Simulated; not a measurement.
BeTe (zincblende) was relaxed with r2SCAN, strained in 3 ways (changes of length per length), its atoms relaxed again with r2SCAN, and run with PBE in a PAW code. No spin polarisation and no zero-point or thermal motion.

Xy shear, engineering strain (angle) +3.27 %. Input:
```yaml
crystal:
  lattice:
    - [0.0462479962, 2.8286236224, 2.8286236224]
    - [2.8286236224, 0.0462479962, 2.8286236224]
    - [2.8748716186, 2.8748716186, 0.0]
  atoms:
    - { symbol: Be, position: [0.0017931623, 0.0017931623, -0.0017931623] }
    - { symbol: Te, position: [0.2482068377, 0.2482068377, 0.2517931623] }
kpoints:
  mp_grid: { grid: [8, 8, 8] }
  band_path:
    path:
      - [0.0, 0.0, 0.0]
      - [-0.5, -0.5, 0.0]
      - [-0.375, -0.375, 0.25]
      - [-0.375, 0.0, 0.375]
      - [0.0, 0.0, 0.5]
      - [-0.5, -0.25, 0.25]
    npoints: 1
hamiltonian:
  xc: pbe
scf:
  occupations: { method: fermi_dirac, width: 0.02 }
  n_extra_bands: 4
output:
  forces: true
  stress: true
  eigenvalues: true
  write_density: true
  write_potential: true
  elf: true
  volumetric_format: npy
```

Main results, then levels in eV from the Fermi energy at the points of the path (names of the unstrained zone, bands numbered from 0):
```
Crystal: 2 atoms, lattice volume = 45.252 Å³
Basis set: ecut = 420 eV, 889 PW (Γ)
Symmetry: 4 space group operations
Space group: Imm2 (ITA 44)
k-points: 95 of 512 (time reversal used)
Free energy (F): -7073.437145 eV
Fermi energy:    8.274749 eV
--- Forces (eV/Å), atoms counted from 1 ---
  atom   1  Be      0.00000      0.00000      0.00709
  atom   2  Te      0.00000      0.00000    -0.00710
--- Stress (GPa, compression-positive) ---
        0.264127      -1.645781       0.000000
       -1.645781       0.264127       0.000000
        0.000000       0.000000       0.194421
  P = ⅓ Tr σ = 0.2409 GPa (2.409 kbar)
```
```tsv
point	band_4	band_5	band_6	band_7	band_8	band_9	band_10	band_11
Γ	-37.230	-13.252	-1.155	-1.050	-0.915	2.390	2.445	2.760
X	-37.228	-11.469	-6.077	-3.805	-3.443	0.917	1.731	8.539
U	-37.229	-11.524	-5.743	-4.881	-3.057	1.895	3.881	6.831
K	-37.228	-11.486	-5.729	-4.837	-3.223	1.698	4.235	6.682
L	-37.230	-11.999	-6.499	-2.105	-2.023	2.137	3.585	3.711
W	-37.229	-11.434	-5.557	-4.656	-4.174	4.122	4.430	4.678
```

The PBE gap is indirect, 1.83 eV (Γ to X), below the direct gap of 3.31 eV at Γ. The mean pressure at these positions is +0.24 GPa, compression counted positive.

Epitaxial +3.16 % in the plane normal to [111], free normal strain -1.15 %. These blocks change:
```yaml
crystal:
  lattice:
    - [-0.0812157754, 2.8367923534, 2.8367923534]
    - [2.8367923534, -0.0812157754, 2.8367923534]
    - [2.8367923534, 2.8367923534, -0.0812157754]
  atoms:
    - { symbol: Be, position: [-0.0013860446, -0.0013860446, -0.0013860446] }
    - { symbol: Te, position: [0.2513860446, 0.2513860446, 0.2513860446] }
kpoints:
  mp_grid: { grid: [8, 8, 8] }
  band_path:
    path:
      - [0.0, 0.0, 0.0]
      - [-0.5, -0.5, 0.0]
      - [-0.375, -0.375, 0.25]
      - [-0.375, 0.0, 0.375]
      - [0.0, 0.0, 0.5]
      - [-0.5, -0.25, 0.25]
      - [0.0, 0.5, 0.5]
    npoints: 1
```

```
Crystal: 2 atoms, lattice volume = 47.618 Å³
Basis set: ecut = 420 eV, 923 PW (Γ)
Symmetry: 6 space group operations
Space group: R3m (ITA 160)
k-points: 65 of 512 (time reversal used)
Free energy (F): -7073.411431 eV
Fermi energy:    7.687351 eV
--- Forces (eV/Å), atoms counted from 1 ---
  atom   1  Be    -0.00715    -0.00715    -0.00715
  atom   2  Te      0.00716      0.00716      0.00716
--- Stress (GPa, compression-positive) ---
       -2.360904       1.280059       1.280059
        1.280059      -2.360904       1.280059
        1.280059       1.280059      -2.360904
  P = ⅓ Tr σ = -2.3609 GPa (-23.609 kbar)
```
```tsv
point	band_4	band_5	band_6	band_7	band_8	band_9	band_10	band_11
Γ	-37.204	-13.007	-1.191	-1.191	-0.953	2.086	2.433	2.433
X	-37.201	-11.385	-5.890	-3.662	-3.365	0.975	1.701	8.059
U	-37.202	-11.382	-5.556	-4.604	-3.265	1.535	4.422	6.531
K	-37.202	-11.434	-5.578	-4.674	-3.002	1.856	3.814	6.316
L	-37.202	-11.861	-6.257	-2.112	-2.024	1.901	3.458	3.704
W	-37.202	-11.360	-5.418	-4.464	-4.012	4.022	4.155	4.682
(0,1/2,1/2)	-37.201	-11.385	-5.890	-3.662	-3.365	0.975	1.701	8.059
```

The PBE gap is indirect, 1.93 eV (Γ to X), below the direct gap of 3.04 eV at Γ. The mean pressure at these positions is -2.36 GPa, compression counted positive.

Problem. Uniaxial -1.95 % along z, other directions held gives these blocks instead:
```yaml
crystal:
  lattice:
    - [0.0, 2.8286236224, 2.7734654617]
    - [2.8286236224, 0.0, 2.7734654617]
    - [2.8286236224, 2.8286236224, 0.0]
  atoms:
    - { symbol: Be, position: [0.0, 0.0, 0.0] }
    - { symbol: Te, position: [0.25, 0.25, 0.25] }
```
What comes out?

Solution.
```
Crystal: 2 atoms, lattice volume = 44.382 Å³
Basis set: ecut = 420 eV, 877 PW (Γ)
Symmetry: 8 space group operations
Space group: I-4m2 (ITA 119)
k-points: 59 of 512 (time reversal used)
Free energy (F): -7073.438264 eV
Fermi energy:    8.471860 eV
--- Forces (eV/Å), atoms counted from 1 ---
  atom   1  Be      0.00000      0.00000      0.00000
  atom   2  Te      0.00000      0.00000      0.00000
--- Stress (GPa, compression-positive) ---
        0.984632       0.000000       0.000000
        0.000000       0.984632       0.000000
        0.000000       0.000000       2.145632
  P = ⅓ Tr σ = 1.3716 GPa (13.716 kbar)
```
```tsv
point	band_4	band_5	band_6	band_7	band_8	band_9	band_10	band_11
Γ	-37.206	-13.316	-1.012	-1.012	-0.908	2.622	2.663	2.663
X	-37.206	-11.410	-6.042	-3.728	-3.728	0.908	1.589	8.826
U	-37.207	-11.457	-5.706	-4.884	-3.315	1.628	4.154	6.959
K	-37.205	-11.499	-5.785	-4.879	-3.177	1.788	4.397	6.930
L	-37.206	-11.958	-6.548	-2.199	-2.034	2.115	3.574	3.714
W	-37.206	-11.417	-5.576	-4.695	-4.198	4.231	4.521	4.565
```
With PBE the valence top lies at Γ and the conduction bottom at X, 1.82 eV higher; the smallest vertical gap, at Γ, is 3.53 eV. With the atoms held, the mean pressure is +1.37 GPa (compression positive).

No spin-orbit coupling is included; it can move band edges with weight on the heavy atoms by tenths of an eV.

Run times: 3 timed runs behind this (PBE single point; inputs of 2 atoms) took 1.6 to 2.5 s of wall time each, on 4 threads (processor not recorded). Launch command: `dft run input.yaml --threads 4 --pin off --max-ram 3686MiB --backend cpu --events-out ev --progress --plain --runs-dir out`. The program was a development build.
